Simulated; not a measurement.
# AlP: a single-point run

Wanted: a converged single-point run for AlP, and a check of what comes out. The structure is shown as the input types it. The cell is built on a prototype (wurtzite) and needn't be the phase found in nature.

Program: an electronic-structure code. Level of theory: density functional or hybrid calculation with the settings of its input, plane waves (as first typed). These are calculated values, not measurements.

## Step 1: The system as given

Symmetry: P6_3mc, No. 186, hexagonal system. Conventional cell: a = 3.867 Å, b = 3.867 Å, c = 6.352 Å, α = 90.00°, β = 90.00°, γ = 120.00°. Al (site symmetry 3m) is surrounded by 4 P at 2.37 to 2.38 Å. P (site symmetry 3m) is surrounded by 4 Al at 2.37 to 2.38 Å.

Structure file:

```cif
data_structure
_symmetry_space_group_name_H-M 'P6_3mc'
_symmetry_Int_Tables_number 186
_cell_length_a 3.8666
_cell_length_b 3.8666
_cell_length_c 6.3521
_cell_angle_alpha 90.000
_cell_angle_beta 90.000
_cell_angle_gamma 120.000
_cell_volume 82.24
loop_
_atom_site_label
_atom_site_type_symbol
_atom_site_symmetry_multiplicity
_atom_site_Wyckoff_symbol
_atom_site_fract_x
_atom_site_fract_y
_atom_site_fract_z
_atom_site_occupancy
Al1 Al 2 b 0.33333 0.66667 0.00016 1
P1 P 2 b 0.33333 0.66667 0.37484 1
```

## Step 2: Input and run

File input.yaml:

```yaml
crystal:
  lattice:
    - [3.8665674782, 0.0, 0.0]
    - [-1.9332837391, 3.3485456615, 0.0]
    - [0.0, 0.0, 6.3521130705]
  atoms:
    - { symbol: Al, position: [0.3333333333, 0.6666666667, 0.0001639888] }
    - { symbol: Al, position: [0.6666666667, 0.3333333333, 0.5001639888] }
    - { symbol: P, position: [0.3333333333, 0.6666666667, 0.3748360112] }
    - { symbol: P, position: [0.6666666667, 0.3333333333, 0.8748360112] }
kpoints:
  mp_grid: { grid: [6, 6, 4] }
hamiltonian:
  xc: r2scan
scf:
  occupations: { method: fixed }
  n_extra_bands: 5
  max_iter: 59
output:
  forces: true
  stress: true
  eigenvalues: true
basis:
  ecutwfc: 80
```

Launch:

```bash
$ dft run input.yaml --threads 4 --pin off --max-ram 3686MiB --backend cpu --events-out ev --progress --plain --runs-dir out
```

What happens when this is run?

This run ends as converged, with warnings (cutoff below recommended, net force over tolerance). Its log warns: «basis.ecutwfc = 80 eV is below the records' recommended 500 eV ...»

The suspect setting: basis.ecutwfc is 80. The basis cutoff is far too low: the plane waves can't represent the orbitals near the cores. The potentials' recommended cutoff is 500 eV.

To check: delete basis.ecutwfc (the default then holds).

Cost: of two timed runs behind this (inputs of 4 atoms), the shorter needed 1.4 s of wall time and the longer 1.6 s, on 4 threads of Intel Xeon Platinum 8488C (Sapphire Rapids). Of these: r2SCAN single point, 1.6 s. The hosts were shared, so the times are rough. The program was a development build.
